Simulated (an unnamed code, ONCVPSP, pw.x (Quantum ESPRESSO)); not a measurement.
## From atom to crystal: ONCV potential for W

ONCVPSP 4.0.1.1 (patched build) input, shortened (lines: element, Z, core and valence counts, functional; n l f; lmax; l rc ep ncon nbas qcut; lloc lpopt rc5 dvloc0; l nproj debl; icmod fcfact rcfact), PBE, scalar-relativistic:

```
  W 74.00   10    5        4      upf
    1    0    2.00
    2    0    2.00
    2    1    6.00
    3    0    2.00
    3    1    6.00
    3    2   10.00
    4    0    2.00
    4    1    6.00
    4    2   10.00
    4    3   14.00
    5    0    2.00
    5    1    6.00
    5    2    4.00
    6    0    1.50
    6    1    0.50
    2
    0    1.85    0.00    5    8    6.00
    1    2.25    0.00    5    8    5.90
    2    2.35    0.00    3    7    6.80
    4    5    1.65   -1.00
    0    2    4.00
    1    2    2.80
    2    2    3.10
    0    0.00    0.00
```

Crystal test: bcc W in pw.x 7.5, no spin, 14³ k-points, Fermi–Dirac smearing 0.01 Ry, cutoffs 100/400 Ry. The reference is all-electron LAPW (unnamed code) with the same functional, mesh and smearing; V0 and B0 come from Birch–Murnaghan fits to the pressures at five volumes. Errors are pseudo minus all-electron; Δ is the rms difference of the E(V) curves that follow from these fits, minima aligned, over ±6 % about the mean V0. Mesh and smearing are coarse, so the numbers serve the comparison and aren't converged zero-temperature values; the lattice is a test structure that the element need not adopt.

| V (Å³/atom) | P all-electron (GPa) | P pseudo (GPa) |
| --- | --- | --- |
| 15.323 | 17.51 | 13.82 |
| 15.727 | 8.35 | 5.03 |
| 16.130 | 0.30 | -2.70 |
| 16.533 | -6.79 | -9.51 |
| 16.936 | -13.02 | -15.49 |

All-electron: a0 = 3.184 Å (V0 = 16.15 Å³/atom), B0 = 300.6 GPa.

Pseudopotential: mean pressure error (GPa): -3.04; a0 (Å): 3.174; a0 error (%): -0.34; B0 error (%): +0.1; Δ (meV/atom): 10.8.

At the middle volume, how do free energy and pressure move when the wave cutoff is lowered (ecutrho kept at four times it)?

```
cutoff (Ry)  shift of F (meV/atom)  shift of P (GPa)
         45                  +18.9             +0.06
         60                   +9.7             +0.02
         80                   +6.4             -0.06
```

The run at the middle volume (104 k-points, 8 iterations) took about 70 s on one core of a shared host (Neoverse-N1, 64 threads, 124 GiB, load 48).
